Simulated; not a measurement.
One structure, 3 elements: Sn3P2, Sn3As2, Sn3Sb2

Plane-wave DFT with scalar-relativistic PAW potentials, cutoff 420 eV, Γ-centred meshes chosen by cell and gap, Gaussian smearing with energies taken to zero width. Every cell was relaxed (cell and atoms) in a run of its own, within the symmetry of its start. Functional: PBE.

All members share space group Pn-3m and the same sites; only the element on one set of sites changes (P, As, Sb). Members needn't be the stable form of their composition. Energies over the elements, where given, are against the elements' standard states in the same functional (H₂, N₂, O₂ and halogens uncorrected, Hg as a solid). The first member:

Space group Pn-3m:1 (No. 224). a = 6.614 Å, b = 6.614 Å, c = 6.614 Å, α = 90.00°, β = 90.00°, γ = 90.00°
```json
{"atom": "Sn", "site": "6d", "symmetry": "-42.m", "x": "0.0000", "y": "0.5000", "z": "0.5000"}
{"atom": "P", "site": "4b", "symmetry": ".-3m", "x": "0.2500", "y": "0.2500", "z": "0.2500"}
```

Q: How do size, gap and binding change down the group?

A:
| compound | V (Å³/atom) | a (Å) | energy over elements (eV/atom) |
| --- | --- | --- | --- |
| Sn3P2 | 28.94 | 6.614 | 0.249 |
| Sn3As2 | 31.53 | 6.806 | 0.151 |
| Sn3Sb2 | 36.98 | 7.178 | 0.185 |

Over the series the volume grows at each step down the group; all are metallic on the mesh; none is bound against its elements in this structure, and As comes closest.

Spin-orbit coupling is left out, which matters for the bands of heavy elements.

Timing: 7 timed runs behind this (inputs of 2 to 10 atoms) took 5.6 s to 2.1 min of wall time each (median 18 s), on one thread of various AMD EPYC, Arm Neoverse and Intel Xeon processors (where recorded). Launch command of the longest: `dft run input.yaml --threads 1 --pin off --max-ram 2560MiB --backend cpu --events-out ev --progress --plain --runs-dir out`. Some hosts were shared, so the times are rough. The program was a development build.
